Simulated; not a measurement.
The guess for Bi2Se3 was made by a generator: species swapped into a database cell of Mg3As2 (P-3m1, No. 164), with Se on the Mg sites and Bi on the As sites. Lengths were set from tabulated atomic sizes, so they are only a guess.

```cif
data_structure
_symmetry_space_group_name_H-M 'P 1'
_symmetry_Int_Tables_number 1
_cell_length_a 4.8641
_cell_length_b 4.8641
_cell_length_c 7.6922
_cell_angle_alpha 90.000
_cell_angle_beta 90.000
_cell_angle_gamma 120.000
_cell_volume 157.61
loop_
_atom_site_label
_atom_site_type_symbol
_atom_site_fract_x
_atom_site_fract_y
_atom_site_fract_z
_atom_site_occupancy
Bi1 Bi 0.66667 0.33333 0.76704 1
Bi2 Bi 0.33333 0.66667 0.23296 1
Se1 Se 0.66667 0.33333 0.35726 1
Se2 Se 0.33333 0.66667 0.64274 1
Se3 Se 0.00000 0.00000 0.00000 1
```

Computed with an electronic-structure code, DFT PBE, scalar-relativistic, plane waves, PAW. Cutoff 420 eV, Gaussian smearing, Γ-centred meshes. Cell and atoms relax first on a coarse mesh, the cell is then made exact in the group found at 0.06 to 0.08 Å, and last on a converged mesh; the steps can't lower the symmetry of their start. No spin polarisation.

A guess keeps its type if space group and coordination stay and the shape of the cell changes little (axis ratios within about 15 %, angles within 6°); the volume may change.

Problem. Does it keep its structure type, or change into something else?

Solution. It doesn't keep its type. The symmetry stays P-3m1 (No. 164). The volume per atom grows by 2.8 %, from 31.5 to 32.4 Å³. The shortest distance goes from 2.97 Å (Bi–Se) to 2.88 Å (Bi–Se). The ratio c/a of the conventional cell changes by a factor of 1.61. Counting neighbours within 15 % of an atom's shortest distance, the start has Bi 7, Se 4/6 and the end Bi 6, Se 3/6. In detail, at the end Bi has 3 Se at 2.88 Å and 3 Se at 3.11 Å; Se on a site of symmetry 3m has 3 Bi at 2.88 Å; Se on a site of symmetry -3m has 6 Bi at 3.11 Å.

```
CELL_PARAMETERS angstrom
4.18493 0.00000 0.00000
-2.09246 3.62425 0.00000
0.00000 0.00000 10.68594
ATOMIC_POSITIONS crystal
Bi 0.66667 0.33333 0.81748
Bi 0.33333 0.66667 0.18252
Se 0.66667 0.33333 0.32909
Se 0.33333 0.66667 0.67091
Se 0.00000 0.00000 0.00000
```

The last run used a 6×6×4 mesh (in the run's order of axes) for its 5-atom cell and Gaussian smearing of 0.02 eV. Weakly bound directions are ill-defined at this level, which has no dispersion term. Spin–orbit coupling, which can matter for Bi, is left out. A later test with randomly moved atoms came back to the same energy, though modes that don't fit the test's cell weren't probed.

In counts of neighbours, a slash parts the counts of unlike sites.

Of two of the runs behind this (PBE cell relaxation; inputs of 5 atoms), the shorter took 42 s of wall time and the longer 1.8 min, on one thread of Arm Neoverse V1. Launch command: `dft run input.yaml --threads 1 --pin off --max-ram 2560MiB --backend cpu --events-out ev --progress --plain --runs-dir out`. The hosts were shared, so the times are rough. The program was a development build.
